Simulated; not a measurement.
GdS (rocksalt structure)

The computed numbers are results of PBE, scalar-relativistic (collinear spin) in a plane-wave PAW code at 420 eV, Γ-centred 10×10×10 mesh, 0.05 eV Gaussian smearing. The datasets are the program's generated set soft_2.

```xyz
2
Lattice="0.0000 2.8052 2.8052 2.8052 0.0000 2.8052 2.8052 2.8052 0.0000" Properties=species:S:1:pos:R:3 pbc="T T T"
Gd    2.8052    2.8052    2.8052
S     0.0000    0.0000    0.0000
```

The cell was built from a prototype; rock salt is the usual structure of such lanthanide and actinide compounds.

The geometry is fixed. Moments are started on Gd in several ways. q is the propagation vector of an order in a doubled cell, in units of this cell's reciprocal vectors; doubled cells take an equivalent mesh or are counted from a ferromagnetic run in the same cell, unless said otherwise. Energies count from the first row, the state in which the cell was relaxed.

The starts:
- ferromagnetic
- no spin polarisation
- antiparallel, q = (0, 0, 1/2)
- antiparallel, q = (0, 1/2, 1/2)

(1) Which start ends lowest?

Answer:

(1) Lowest: antiparallel, q = (0, 0, 1/2).

| start | largest typed moment (μB) | ΔE (meV/atom) | gap on the mesh (eV) | P (GPa) | final spin moments (μB) |
| --- | --- | --- | --- | --- | --- |
| ferromagnetic | 7.41 | 0.0 | metal | 0.0 | Gd 6.74 |
| no spin polarisation | 0.00 | 3592.0 | metal | -0.8 | none |
| antiparallel, q = (0, 0, 1/2) | 7.00 | -16.4 | metal | -0.1 | Gd 6.84, -6.84 |
| antiparallel, q = (0, 1/2, 1/2) | 7.00 | -3.5 | metal | 0.0 | Gd 6.80, -6.80 |

The row without spin polarisation prices the pairing of the open shell's electrons, not a magnetic ordering energy.

Only orders that fit these small cells were tried, so the real crystal's order may be another.

Without a U the 4f levels of Gd lie too near the Fermi level, so their share of the states there, and what hangs on it, is overstated. Scalar-relativistic only: spin–orbit splittings of the heavy atoms' levels are missing. Site moments are of spin, integrated over atomic spheres.

Time and hardware: 6 of the runs behind this (inputs of 2 to 4 atoms) needed 3.6 s to 1.8 min of wall time each (median 8.5 s), on 2 threads of Intel Xeon Platinum 8259CL (Skylake/Cascade Lake). Launch command: `dft run input.yaml --threads 2 --pin off --max-ram 2662MiB --backend cpu --events-out ev --progress --plain --runs-dir out`. The hosts were shared, and the program was a development build.
